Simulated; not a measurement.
Theory: DFT PBE, scalar-relativistic, plane waves, PAW. All cells share a 420 eV cutoff and Γ-centred k meshes spaced at most about 0.3 Å⁻¹ (about 0.25 or finer for metals, 2π included). No spin polarisation.

All energies are static (0 K, no zero-point motion).

Two forms of SiGe2 were relaxed alike.

A. Space group P6/mmm (No. 191), hexagonal, a = 2.811 Å, c = 7.868 Å. Around Si lie 2 Ge at 2.58 Å and 6 Si at 2.81 Å; Ge is surrounded by 1 Si at 2.58 Å and 7 Ge at 2.71–2.81 Å.

B. Space group P6/mmm (No. 191), hexagonal, a = 4.877 Å, c = 2.609 Å. Around Si lie 2 Si at 2.61 Å and 6 Ge at 2.82 Å; Ge is surrounded by 2 Ge at 2.61 Å, 3 Si at 2.82 Å and 3 Ge at 2.82 Å.

Question: Which arrangement of the elements on these sites is preferred, and by what margin?

Answer: A is lower, by 7 meV/atom. The two share one framework of sites and differ in which element sits where. A has space group P6/mmm (No. 191), 17.9 Å³/atom and no gap on its mesh; B has space group P6/mmm (No. 191), 17.9 Å³/atom and no gap. Counting Ge atoms around Si (those within 1.25 times the shortest such distance or 1.15 times the sum of covalent radii, 1.27 where that leaves under three; the shortest distance is added where it exceeds 1.18 times the sum of covalent radii), A has Si 2 and B has Si 6 from 2.8 Å. Even the lower one lies +0.31 eV/atom against the reference forms of the elements (uncorrected), so neither is stable at this level. Both come from invented guesses. Shaking its atoms at random and relaxing again lowers B by a further 8 meV/atom, so it isn't a firm minimum. The lowest form computed isn't among them: it has Si and Ge ordered on diamond sites, space group Imma (No. 74), 22.6 Å³/atom and lies 0.30 eV/atom below the best shown.

For metals, differences of a few meV/atom aren't resolved.
